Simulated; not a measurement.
Method: DFT PBE, scalar-relativistic, plane waves, PAW. Settings: cutoff 420 eV, Γ-centred meshes spaced at most about 0.3 Å⁻¹, and about 0.25 Å⁻¹ or finer for metals (2π included), Gaussian smearing. No spin polarisation.

Temperature and zero-point effects are left out.

Two relaxed structures of RbZr₂Si₃:

A.

```
CELL_PARAMETERS angstrom
4.75841 -1.87617 0.00000
4.75841 1.87617 0.00000
-3.83103 0.00000 8.77245
ATOMIC_POSITIONS crystal
Rb 0.81216 0.81216 0.43466
Zr 0.38064 0.38064 0.05703
Zr 0.58785 0.58785 0.85286
Si 0.23244 0.23244 0.72032
Si 0.10706 0.10706 0.08450
Si 0.87985 0.87985 0.85063
```

B.

```
CELL_PARAMETERS angstrom
6.31756 0.00000 0.00000
-3.15878 5.47117 0.00000
0.00000 0.00000 4.02415
ATOMIC_POSITIONS crystal
Rb 0.00000 0.00000 0.00000
Zr 0.33333 0.66667 0.00000
Zr 0.66667 0.33333 0.00000
Si 0.50000 0.00000 0.50000
Si 0.50000 0.50000 0.50000
Si 0.00000 0.50000 0.50000
```

Problem. Which is lower in energy, and by how much?

Solution. A is lower, by 36 meV/atom. A has space group Cm (No. 8), 26.1 Å³/atom and no gap on its mesh; B has space group P6/mmm (No. 191), 23.2 Å³/atom and no gap. Counting Si atoms around Rb and Zr (those within 1.25 times the shortest such distance or 1.15 times the sum of covalent radii; a slash parts the counts of unlike sites), A has Rb 6, Zr 6/8 and B has Rb 12, Zr 6. A holds Si–Si chains (shortest 2.38 Å); in B the shortest Si–Si distance is 3.16 Å. The lower one is the more open, so pressure narrows the difference. In A, around Rb lie 6 Si at 3.64–3.84 Å, 2 Rb at 3.75 Å and 5 Zr at 4.25–4.35 Å; around Zr on its first site lie 5 Si at 2.72–2.79 Å, 1 Si at 2.96 Å, 3 Zr at 3.28–3.29 Å, 2 Zr at 3.75 Å and 3 Rb at 4.25–4.35 Å; around Si on its first site lie 2 Si at 2.38 Å, 4 Zr at 2.90–3.10 Å, 3 Rb at 3.64–3.84 Å and 2 Si at 3.75 Å; 3 more sites not described. In B, Rb is surrounded by 6 Zr at 3.65 Å, 12 Si at 3.75 Å and 2 Rb at 4.02 Å; around Zr lie 6 Si at 2.72 Å, 3 Zr at 3.65 Å and 3 Rb at 3.65 Å; around Si lie 4 Zr at 2.72 Å, 4 Si at 3.16 Å and 4 Rb at 3.75 Å. Both come from invented guesses.

Cells relaxed within their symmetry can be saddle points.
